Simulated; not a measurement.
The elements of this relaxed trial crystal are hidden behind letters.

```
lattice vectors (Å)
  -2.9469    2.9469    2.9469
   2.9469   -2.9469    2.9469
   2.9469    2.9469   -2.9469
fractional positions
X 0.5000 0.0000 0.0000
X 0.0000 0.0000 0.5000
X 0.5000 0.5000 0.5000
X 0.0000 0.5000 0.0000
Z 0.0000 0.5000 0.5000
Z 0.5000 0.5000 0.0000
Z 0.5000 0.0000 0.5000
Q 0.0000 0.0000 0.0000
```

Computed with DFT PBE, scalar-relativistic, plane waves, PAW. Cutoff 420 eV, Γ-centred 10×10×10 mesh (8-atom cell), Gaussian smearing of 0.10 eV, no spin polarisation.

```
Space group                                 : Im-3m (No. 229)
Conventional cell                           : a = 5.894 Å
Volume per atom                             : 12.80 Å³
Density                                     : 6.33 g/cm³
Energy over the elements                    : −0.67 eV/atom
Gap on the 10×10×10 mesh of the 8-atom cell : 0 eV (a metal)
```

Energies are uncorrected and count from the elements' standard states at the same level.

Problem. X is a p-block element of period 3, Z is a d-block element of period 4 and Q is a d-block element of period 5. Which elements are they?

Solution. X = Al, Z = Ni, Q = Pd, so the formula is Al4Ni3Pd. Density times volume gives a mean mass of 6.33 × 12.80/1.6605 = 48.8 u per atom, and this set has 48.8 u. Around Al lie 2 Pd at 2.55 Å, 6 Ni at 2.55 Å and 6 Al at 2.95 Å; Ni is surrounded by 8 Al at 2.55 Å, 2 Pd at 2.95 Å and 4 Ni at 2.95 Å; Pd is surrounded by 8 Al at 2.55 Å and 6 Ni at 2.95 Å. Other sets within the hints have nearly the same mass, so mass alone doesn't settle it; this one was computed.

Trial moments died out on the coarse mesh, so the last step has no spin; another magnetic start might hold. Symmetry constrained the relaxation, so the result can be a saddle point. Another cell of Al4Ni3Pd relaxed alike, in P4/mmm, lies 25 meV/atom lower, so this cell isn't the stable form at this level.

Wall time of the runs with 8 atoms in the input, where recorded: PBE single point, 10 s; PBE cell relaxation (3 runs), 27 s to 1.7 min each. They ran on one thread of Intel Xeon Platinum 8488C (Sapphire Rapids). Launch command: `dft run input.yaml --threads 1 --pin off --max-ram 2560MiB --backend cpu --events-out ev --progress --plain --runs-dir out`. The times give a sense of scale, and aren't a controlled comparison. The hosts were shared with other jobs. The program was a development build.
